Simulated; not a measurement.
Computed with an electronic-structure code, DFT PBE, scalar-relativistic, plane waves, PAW. All cells share a 420 eV cutoff and Γ-centred k meshes spaced at most about 0.3 Å⁻¹ (about 0.25 or finer for metals, 2π included). No spin polarisation.

Temperature and zero-point effects are left out.

Compare these two cells of Zr3Si2F, each relaxed at this level.

1.

```cif
data_structure
_symmetry_space_group_name_H-M 'R-3m:H'
_symmetry_Int_Tables_number 166
_cell_length_a 5.9852
_cell_length_b 5.9852
_cell_length_c 9.9026
_cell_angle_alpha 90.000
_cell_angle_beta 90.000
_cell_angle_gamma 120.000
_cell_volume 307.21
loop_
_atom_site_label
_atom_site_type_symbol
_atom_site_symmetry_multiplicity
_atom_site_Wyckoff_symbol
_atom_site_fract_x
_atom_site_fract_y
_atom_site_fract_z
_atom_site_occupancy
Zr1 Zr 9 e 0.50000 0.50000 0.00000 1
Si1 Si 6 c 0.33333 0.66667 0.78158 1
F1 F 3 b 0.33333 0.66667 0.16667 1
```

2.

```cif
data_structure
_symmetry_space_group_name_H-M 'P6/mmm'
_symmetry_Int_Tables_number 191
_cell_length_a 6.6484
_cell_length_b 6.6484
_cell_length_c 3.7142
_cell_angle_alpha 90.000
_cell_angle_beta 90.000
_cell_angle_gamma 120.000
_cell_volume 142.18
loop_
_atom_site_label
_atom_site_type_symbol
_atom_site_symmetry_multiplicity
_atom_site_Wyckoff_symbol
_atom_site_fract_x
_atom_site_fract_y
_atom_site_fract_z
_atom_site_occupancy
Zr1 Zr 3 f 0.50000 0.00000 0.00000 1
Si1 Si 2 d 0.66667 0.33333 0.50000 1
F1 F 1 b 0.00000 0.00000 0.50000 1
```

**Question.** Which form is favoured at zero pressure, and by what margin per atom?

**Answer.** Cell 1 is lower, by 0.52 eV/atom. Cell 1 has space group R-3m (No. 166), 17.1 Å³/atom and no gap on its mesh; cell 2 has space group P6/mmm (No. 191), 23.7 Å³/atom and no gap. The shortest distance is 2.28 Å (Si–Si) in cell 1 and 2.67 Å (Zr–Si) in cell 2. Cell 1 holds Si–Si pairs (shortest 2.28 Å); in cell 2 the shortest Si–Si distance is 3.71 Å. The denser one is the lower, and pressure would at first widen the difference. In cell 1, around Zr lie 2 F at 2.39 Å, 2 Si at 2.77 Å and 4 Zr at 2.99 Å; Si is surrounded by 1 Si at 2.28 Å and 3 Zr at 2.77 Å; F is surrounded by 6 Zr at 2.39 Å. In cell 2, Zr has 4 Si at 2.67 Å, 4 Zr at 3.32 Å, 2 Zr at 3.71 Å and 4 F at 3.81 Å; Si has 6 Zr at 2.67 Å, 5 Si at 3.71–3.84 Å and 3 F at 3.84 Å; F is surrounded by 2 F at 3.71 Å, 12 Zr at 3.81 Å and 6 Si at 3.84 Å (long contacts). Both come from invented guesses.

A magnetic state wasn't ruled out in cells without spin, among them R-3m, P6/mmm. Cells relaxed within their symmetry can be saddle points.
